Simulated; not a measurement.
Method: DFT PBE, scalar-relativistic, plane waves, PAW. All cells share a 420 eV cutoff and Γ-centred k meshes spaced about 0.3 Å⁻¹ or finer (0.25 for metals, 2π included). No spin polarisation.

Temperature and zero-point effects are left out.

Two relaxed structures of Cs2Zr2Ru:

A. Space group P4mm (No. 99), tetragonal, a = 4.404 Å, c = 12.005 Å. Cs on its first site has 4 Zr at 4.26 Å and 4 Cs at 4.40 Å; around Cs on its second site lie 4 Ru at 3.81 Å, 4 Zr at 4.20 Å and 4 Cs at 4.40 Å; Zr has 2 Ru at 2.60 Å, 4 Zr at 3.11 Å and 4 Cs at 4.20–4.26 Å; around Ru lie 4 Zr at 2.60 Å and 4 Cs at 3.81 Å.

B. Space group P-3m1 (No. 164), trigonal, a = 4.224 Å, c = 13.590 Å. Cs has 3 Zr at 4.13 Å and 6 Cs at 4.22 Å; Zr has 3 Ru at 2.66 Å, 3 Zr at 3.22 Å and 3 Cs at 4.13 Å; Ru is surrounded by 6 Zr at 2.66 Å.

Task: Which would you expect to be lower, and how large is the difference?

Result: B is lower, by 170 meV/atom. A has space group P4mm (No. 99), 46.6 Å³/atom and a gap of 0.06 eV on its mesh; B has space group P-3m1 (No. 164), 42.0 Å³/atom and no gap. Counting all near atoms (those within 1.25 times the shortest distance at each site; a plus sign parts nearer from farther groups; a slash parts the counts of unlike sites), A has Cs 8+1/4+8, Zr 2+4, Ru 4 and B has Cs 9+3, Zr 3+3, Ru 6. The denser one is the lower, and pressure would at first widen the difference. Even the lower one lies +0.28 eV/atom against the reference forms of the elements (uncorrected), so neither is stable at this level. Both come from trial cells of a structure search, whose lowest cell (P-1, 44.2 Å³/atom) lies 93 meV/atom below the lower of the two.

Trial moments fell under 0.15 μB along the way in P-3m1; another start might hold them. Small gaps are read on the mesh alone, and bands can cross between its points. B has imaginary phonons (to 38i cm⁻¹ on its k mesh, which matters in a metal), so it may be a saddle point. A kick in its own cell came back all the same. Other cells relaxed within their symmetry can be saddle points. Some structure types and database cells were kept out of the candidates from the start, so a known form may be missing.

Wall time of the runs, where recorded: PBE single point (5 atoms), 36 s on one thread; PBE cell relaxation (3 runs, 5 to 10 atoms), 3 to 3.8 min each on 1 to 4 threads; PBE phonon run, 12 min on 3 threads. They ran on Arm Neoverse V2. Launch command of the longest: `dft run input.yaml --threads 3 --pin off --max-ram 7680MiB --backend cpu --events-out ev --progress --plain --runs-dir out`. This isn't a like-for-like benchmark. The hosts were shared, so the times are rough. The program was a development build.
